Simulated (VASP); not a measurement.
# TiO2 (I4_1/amd) in VASP: band structure with LDA

Aim: the band structure of TiO2 with LDA.

Everything below comes from runs of VASP 6.6.1. Logs are shortened: lines on timing, memory, paths and dates and some standing lists are left out, and cuts for length are marked.

### 1 The crystal as given

Symmetry: I4_1/amd, No. 141, tetragonal system. Conventional cell: a = 3.746 Å, b = 3.746 Å, c = 9.458 Å, α = 90.00°, β = 90.00°, γ = 90.00°. Ti (site symmetry -4m2) is surrounded by 6 O at 1.91 to 1.97 Å. Around O (site symmetry 2mm) lie 3 Ti at 1.91 to 1.97 Å.

The cell was built by a generator and needn't be a form met in nature.

### 2 Band structure, LDA

INCAR reads:

```
PREC = Accurate
ENCUT = 520
EDIFF = 1E-6
ISMEAR = 0
SIGMA = 0.02
LREAL = F
LASPH = T
NELM = 60
ALGO = Fast
ISIF = 2
LWAVE = F
LCHARG = F
LMAXMIX = 4
GGA = CA
```

KPOINTS reads:

```
Automatic mesh
0
Gamma
  8 8 10
```

POSCAR reads:

```
TiO2                                    
1.0
   -1.8728262762      1.8728262762      4.7287763276
    1.8728262762     -1.8728262762      4.7287763276
    1.8728262762      1.8728262762     -4.7287763276
  Ti              O             
     2     4
Direct
     0.0000000000000000    0.0000000000000000    0.0000000000000000
     0.7500000000000000    0.2500000000000000    0.5000000000000000
     0.2081704411845073    0.2081704411845073    0.0000000000000000
     0.9581704411845073    0.4581704411845073    0.5000000000000000
     0.5418295588154927    0.0418295588154927    0.5000000000000000
     0.7918295588154927    0.7918295588154927    0.0000000000000000
```

KPOINTS_OPT reads:

```
path GXYSGZS1NPY1Z,XP
20
line-mode
reciprocal
 0.0000000000  0.0000000000  0.0000000000  G
-0.5000000000  0.5000000000  0.0000000000  X

-0.5000000000  0.5000000000  0.0000000000  X
-0.5000000000  0.5000000000 -0.0781695874  Y

-0.5000000000  0.5000000000 -0.0781695874  Y
-0.2890847937  0.2890847937 -0.2890847937  S

-0.2890847937  0.2890847937 -0.2890847937  S
 0.0000000000  0.0000000000  0.0000000000  G

 0.0000000000  0.0000000000  0.0000000000  G
 0.5000000000  0.5000000000 -0.5000000000  Z

 0.5000000000  0.5000000000 -0.5000000000  Z
 0.2890847937  0.7109152063 -0.7109152063  S1

 0.2890847937  0.7109152063 -0.7109152063  S1
 0.0000000000  0.5000000000 -0.5000000000  N

 0.0000000000  0.5000000000 -0.5000000000  N
-0.2500000000  0.7500000000 -0.2500000000  P

-0.2500000000  0.7500000000 -0.2500000000  P
 0.0781695874  0.9218304126 -0.5000000000  Y1

 0.0781695874  0.9218304126 -0.5000000000  Y1
 0.5000000000  0.5000000000 -0.5000000000  Z

-0.5000000000  0.5000000000  0.0000000000  X
-0.2500000000  0.7500000000 -0.2500000000  P
```

Potentials or basis: VASP PAW LDA potentials, release 64 (Ti_sv, O).

The run is started by

```sh
$ cat potpaw_LDA.64/Ti_sv/POTCAR potpaw_LDA.64/O/POTCAR > POTCAR
$ mpirun -np 1 vasp_std > vasp.out
```

OUTCAR:

```text
PREC = Accurate
   ENCUT = 520
   EDIFF = 1E-6
   ISMEAR = 0
   LREAL = F
   LASPH = T
   NELM = 60
   ISIF = 2
   GGA = CA

 ion  position               nearest neighbor table
   1  0.000  0.000  0.000-   5 1.91   4 1.91   5 1.91   4 1.91   3 1.97   6 1.97
   2  0.750  0.250  0.500-   6 1.91   3 1.91   6 1.91   3 1.91   4 1.97   5 1.97
   3  0.208  0.208  0.000-   2 1.91   2 1.91   1 1.97
   4  0.958  0.458  0.500-   1 1.91   1 1.91   2 1.97
   5  0.542  0.042  0.500-   1 1.91   1 1.91   2 1.97
   6  0.792  0.792  0.000-   2 1.91   2 1.91   1 1.97

  LATTYP: Found a body centered tetragonal cell.
 ALAT       =     3.7456525524
 C/A-ratio  =     2.5249412547

  Lattice vectors:

 A1 = (  -1.8728262762,   1.8728262762,   4.7287763276)
 A2 = (   1.8728262762,  -1.8728262762,   4.7287763276)
 A3 = (   1.8728262762,   1.8728262762,  -4.7287763276)

Analysis of symmetry for initial positions (statically):
=====================================================================
 Subroutine PRICEL returns:
 Original cell was already a primitive cell.

 Routine SETGRP: Setting up the symmetry group for a
 body centered tetragonal supercell.

 Subroutine GETGRP returns: Found 16 space group operations
 (whereof  8 operations were pure point group operations)
 out of a pool of 16 trial point group operations.

The static configuration has the point symmetry D_2d.
 The point group associated with its full space group is D_4h.

Analysis of symmetry for dynamics (positions and initial velocities):
=====================================================================
 Subroutine PRICEL returns:
 Original cell was already a primitive cell.

 Routine SETGRP: Setting up the symmetry group for a
 body centered tetragonal supercell.

 Subroutine GETGRP returns: Found 16 space group operations
 (whereof  8 operations were pure point group operations)
 out of a pool of 16 trial point group operations.

The dynamic configuration has the point symmetry D_2d.
 The point group associated with its full space group is D_4h.

 Subroutine INISYM returns: Found 16 space group operations
 (whereof  8 operations are pure point group operations),
 and found     1 'primitive' translations

----------------------------------------------------------------------------------------

                                     Primitive cell

  volume of cell :      66.3443

[... 117 lines left out ...]
   NELM   =     60;   NELMIN=  2; NELMDL= -5     # of ELM steps
   EDIFF  = 0.1E-05   stopping-criterion for ELM
   LREAL  =      F    real-space projection
   EDIFFG = 0.1E-04   stopping-criterion for IOM
   NSW    =      0    number of steps for IOM
   IBRION =     -1    ionic relax: 0-MD 1-quasi-New 2-CG
   NFREE  =      0    steps in history (QN), initial steepest desc. (CG)
   ISIF   =      2    stress and relaxation
   ISYM   =      2    0-nonsym 1-usesym 2-fastsym
   POTIM  = 0.5000    time-step for ionic-motion
   TEBEG  =    0.0;   TEEND  =   0.0 temperature during run
   PSTRESS=    0.0 pullay stress
   NELECT =      48.0000    total number of electrons
   NUPDOWN=      -1.0000    fix difference up-down
   EMIN   =  10.00;   EMAX   =-10.00  energy-range for DOS
   EFERMI =   0.00;   METHOD = LEGACY
   ISMEAR =     0;   SIGMA  =   0.02  broadening in eV -4-tet -1-fermi 0-gaus
   EFERMI_NEDOS =   21; number of points for ismear=-14 and -15
   IALGO  =     68    algorithm
   IMIX   =      4    mixing-type and parameters
     AMIX     =   0.40;   BMIX     =  1.00
     AMIX_MAG =   1.60;   BMIX_MAG =  1.00
  volume/ion in A,a.u.               =      11.06        74.62
  Fermi-wavevector in a.u.,A,eV,Ry     =   1.469673  2.777279 29.387743  2.159938
  Thomas-Fermi vector in A             =   2.585022
   LORBIT       =      0    0 simple, 1 ext, 2 COOP (PROOUT), +10 PAW based schemes
   GGA     = CA    functional components
   LHFCALC =     F    Hartree Fock is set to
   AEXX    =    0.0000 exact exchange contribution
   IVDW    =     0    specifies the selected vdW correction
   LEPSILON=     F    determine dielectric tensor
   LRPA    =     F    only Hartree local field effects (RPA)
 non-spin polarized calculation
 RMM-DIIS sequential band-by-band and
 Gauss-broadening in eV      SIGMA  =   0.02
  energy-cutoff  :      520.00
  volume of cell :       66.34
 maximum number of plane-waves:      1804
   NGX = 21   NGY = 21   NGZ = 21

 number of electron      47.9999995 magnetization

 Free energy of the ion-electron system (eV)
  ---------------------------------------------------
  ext. energy  EPLUGINS =         0.00000000
  ---------------------------------------------------
  free energy    TOTEN  =       -58.83658468 eV

  energy without entropy =      -58.83658468  energy(sigma->0) =      -58.83658468

 E-fermi :   3.5953     XC(G=0): -11.4789

 val. band max:        3.3369643434   @ k =   0.0000   0.0000   0.4000
 cond. band min:       5.3975508797   @ k =   0.0000   0.0000   0.0000
 fundamental gap:      2.0605865363
 Fermi energy:         3.5953133244

 k-point     1 :       0.0000    0.0000    0.0000
  band No.  band energies     occupation
      1     -52.2191      2.00000
      2     -52.1462      2.00000
      3     -29.1403      2.00000
      4     -28.8656      2.00000
      5     -28.8656      2.00000
      6     -28.7835      2.00000
[... 733 lines left out ...]
     27       7.0807      0.00000
     28       7.2659      0.00000

 [... further k-points ...]
[... 5 lines left out ...]
  --------------------------------------------------------------------------------------
  -------------------------------------------------------------------------------------
  Total        0.1084788      0.1084788      0.1009995      0.0000000     -0.0000000      0.0000000
  in kB        2.6197018      2.6197018      2.4390808      0.0000000     -0.0000000      0.0000000
  external PRESSURE =       2.5594948 kB  Pullay stress =       0.0000000 kB

 VOLUME and BASIS-vectors are now :
 -----------------------------------------------------------------------------
  energy-cutoff  :      520.00
  volume of cell :       66.34
      direct lattice vectors                 reciprocal lattice vectors
    -1.872826276  1.872826276  4.728776328     0.000000000  0.266976177  0.105735600
     1.872826276 -1.872826276  4.728776328     0.266976177  0.000000000  0.105735600
     1.872826276  1.872826276 -4.728776328     0.266976177  0.266976177  0.000000000

 POSITION                                       TOTAL-FORCE (eV/Angst)
 -----------------------------------------------------------------------------------
      0.00000      0.00000      0.00000         0.000000      0.000000      0.000000
     -0.00000      1.87283      2.36439         0.000000      0.000000      0.000000
      0.00000      0.00000      1.96878         0.000000     -0.000000      0.002966
      0.00000      1.87283      4.33317        -0.000000      0.000000      0.002966
      0.00000      1.87283      0.39561        -0.000000      0.000000     -0.002966
      0.00000      0.00000      7.48877         0.000000     -0.000000     -0.002966
 -----------------------------------------------------------------------------------
    total drift:                                0.000000      0.000000     -0.000000

  FREE ENERGIE OF THE ION-ELECTRON SYSTEM (eV)
  ---------------------------------------------------
  free  energy   TOTEN  =       -58.8365846801 eV

  energy  without entropy=      -58.8365846801  energy(sigma->0) =      -58.83658468
```

OSZICAR:

```text
N       E                     dE             d eps       ncg     rms          rms(c)
DAV:   1     0.676965264875E+03    0.67697E+03   -0.25025E+04  9464   0.199E+03
DAV:   2     0.360220704912E+02   -0.64094E+03   -0.62135E+03 10572   0.578E+02
[... 39 lines left out ...]
       N       E                     dE             ncg
DAV:   1     0.137245282058E+06   -0.80173E+05     2856
DAV:   2     0.107991761780E+06   -0.29254E+05     2984
DAV:   3     0.103076069740E+06   -0.49157E+04     4668
DAV:   4     0.102764305825E+06   -0.31176E+03     4004
DAV:   5     0.102750425210E+06   -0.13881E+02     4108
DAV:   6     0.102750189971E+06   -0.23524E+00     3620
DAV:   7     0.102750181366E+06   -0.86058E-02     4092
DAV:   8     0.102750181229E+06   -0.13674E-03     3580
DAV:   9     0.102750181224E+06   -0.50303E-05     2328
DAV:  10     0.102750181223E+06   -0.39116E-06     1968
```

It took 26 min on 1 thread of Intel Xeon Platinum 8488C (Sapphire Rapids), shared host; peak memory 0.52 GiB.

Results:

| Item | Value |
| --- | --- |
| Free energy | -58.8366 eV |
| Pressure | 0.3 GPa |
| Band gap on the k mesh | 2.06 eV, indirect (least direct gap 2.48 eV) |
| Band gap along the path | 2.04 eV, indirect (least direct gap 2.40 eV) |

Forces in eV/Å, atoms in the order of the input:
```
Ti   0.000  0.000  0.000
Ti   0.000  0.000  0.000
O    0.000  0.000  0.003
O    0.000  0.000  0.003
O    0.000  0.000 -0.003
O    0.000  0.000 -0.003
```

Levels at the corners of the path, in eV from the valence-band top:
```
point  band 20  band 21  band 22  band 23  band 24  band 25  band 26  band 27  band 28
    Γ    -0.80    -0.78    -0.78    -0.52    -0.52     2.04     2.84     4.05     4.06
    X    -2.76    -2.19    -2.19    -0.05    -0.05     3.37     3.37     3.89     3.89
    X    -2.76    -2.19    -2.19    -0.05    -0.05     3.37     3.37     3.89     3.89
    Y    -2.88    -2.02    -2.02    -0.09    -0.09     3.34     3.34     3.83     3.83
    Y    -2.88    -2.02    -2.02    -0.09    -0.09     3.34     3.34     3.83     3.83
    S    -2.01    -1.25    -0.98    -0.98    -0.81     3.23     3.52     3.63     3.68
    S    -2.01    -1.25    -0.98    -0.98    -0.81     3.23     3.52     3.63     3.68
    Γ    -0.80    -0.78    -0.78    -0.52    -0.52     2.04     2.84     4.05     4.08
    Γ    -0.80    -0.78    -0.78    -0.52    -0.52     2.04     2.84     4.05     4.07
    Z    -1.41    -1.30    -1.30    -0.13    -0.13     2.43     2.43     3.83     3.83
    Z    -1.41    -1.30    -1.30    -0.13    -0.13     2.43     2.43     3.83     3.83
   S1    -2.01    -1.25    -0.98    -0.98    -0.81     3.23     3.52     3.63     3.68
   S1    -2.01    -1.25    -0.98    -0.98    -0.81     3.23     3.52     3.63     3.68
    N    -2.10    -2.05    -1.04    -0.84    -0.66     3.25     3.59     3.61     3.72
    N    -2.10    -2.05    -1.04    -0.84    -0.66     3.25     3.59     3.61     3.72
    P    -3.11    -1.68    -1.68    -0.27    -0.27     3.64     3.64     3.65     3.65
    P    -3.11    -1.68    -1.68    -0.27    -0.27     3.64     3.64     3.65     3.65
   Y1    -2.88    -2.02    -2.02    -0.09    -0.09     3.34     3.34     3.83     3.83
   Y1    -2.88    -2.02    -2.02    -0.09    -0.09     3.34     3.34     3.83     3.83
    Z    -1.41    -1.30    -1.30    -0.13    -0.13     2.43     2.43     3.83     3.83
    X    -2.76    -2.19    -2.19    -0.05    -0.05     3.37     3.37     3.89     3.89
    P    -3.11    -1.68    -1.68    -0.27    -0.27     3.64     3.64     3.65     3.65
```

A hybrid or GW would open this gap; LDA tends to underestimate it.
